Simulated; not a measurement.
## Two states of CoO

```
CELL_PARAMETERS angstrom
4.22197 2.11099 2.11099
2.11099 4.22197 2.11099
2.11099 2.11099 4.22197
ATOMIC_POSITIONS crystal
Co 0.00000 0.00000 0.00000
Co 0.50000 0.50000 0.50000
O 0.25000 0.25000 0.25000
O 0.75000 0.75000 0.75000
```

Level: PBEsol, with U_eff = 3.3 eV on Co d (all-electron-ortho-atomic projectors); 420 eV; 7×7×7 (shifted by 0.5, 0.5, 0.5 steps) mesh; fermi-dirac occupations (width 0.022 eV); the program, fixed geometry.

State A: Co1 up, Co2 up (collinear spin). State B: Co1 up, Co2 down (collinear spin).

Which state is lower, and how do they differ?

State B is lower by 56.4 meV an atom at zero smearing.

| state | free energy (meV/atom) | largest moment in a small sphere (μB) | net moment (μB/cell) | gap on mesh (eV) | pressure (GPa) | largest force (eV/Å) |
| --- | --- | --- | --- | --- | --- | --- |
| A | 56.4 | 2.58 | 6.00 | 1.27 | 4.8 | 0.09 |
| B | 0.0 | 2.50 | 0.00 | 2.10 | 1.7 | 0.00 |

Origin: a known structure type with other elements, at an estimated volume, so it need not be a known compound. Caveats: gaps of Fe, Co and Ni magnets come out low on these datasets; the state breaks the symmetry of the cell; an odd or shifted mesh can miss the band edges, so this level's true gap may be smaller.

Run times: of two timed runs behind this (inputs of 4 atoms), the shorter took 36 s of wall time and the longer 1.7 min, on one thread (processor not recorded). The program was a development build.
